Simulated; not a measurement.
A plane-wave DFT run (scalar-relativistic PAW potentials unless the input names others): input and command.

```yaml
crystal:
  lattice:
    - [3.7601581575, 0.0, 0.0]
    - [-1.8800790787, 3.2563924866, 0.0]
    - [0.0, 0.0, 3.6159367096]
  atoms:
    - { symbol: Co, position: [0.0, 0.0, 0.5], spin: 1.37 }
    - { symbol: Co, position: [0.3333333333, 0.6666666667, 0.0], spin: 1.37 }
    - { symbol: Co, position: [0.6666666667, 0.3333333333, 0.0], spin: 1.37 }
    - { symbol: C, position: [0.0, 0.0, 0.0] }
basis:
  ecutwfc: 420
kpoints:
  mp_grid: { grid: [12, 12, 12] }
hamiltonian:
  xc: pbe
scf:
  occupations: { method: gaussian, width: 0.1 }
  max_iter: 80
output:
  forces: true
  eigenvalues: true
  stress: true
magnetization:
  spin_polarized: true
accuracy: 2.5
```

```bash
dft run input.yaml --threads 1 --pin off --max-ram 2560MiB --backend cpu --events-out ev --progress --plain --runs-dir out
```

Question: What is wrong with this input?

Answer: The program refuses it, because of a value of the wrong type (accuracy: not typed → 2.5). Without that key it is accepted.

Abridged log:
```
Error: YAML parse error: error: line 26 column 1: unknown variant `2.5`, expected one of low, medium, high
  --> <input>:26:1
   |
24 | magnetization:
25 |   spin_polarized: true
26 | accuracy: 2.5
   | ^ unknown variant `2.5`, expected one of low, medium, high
```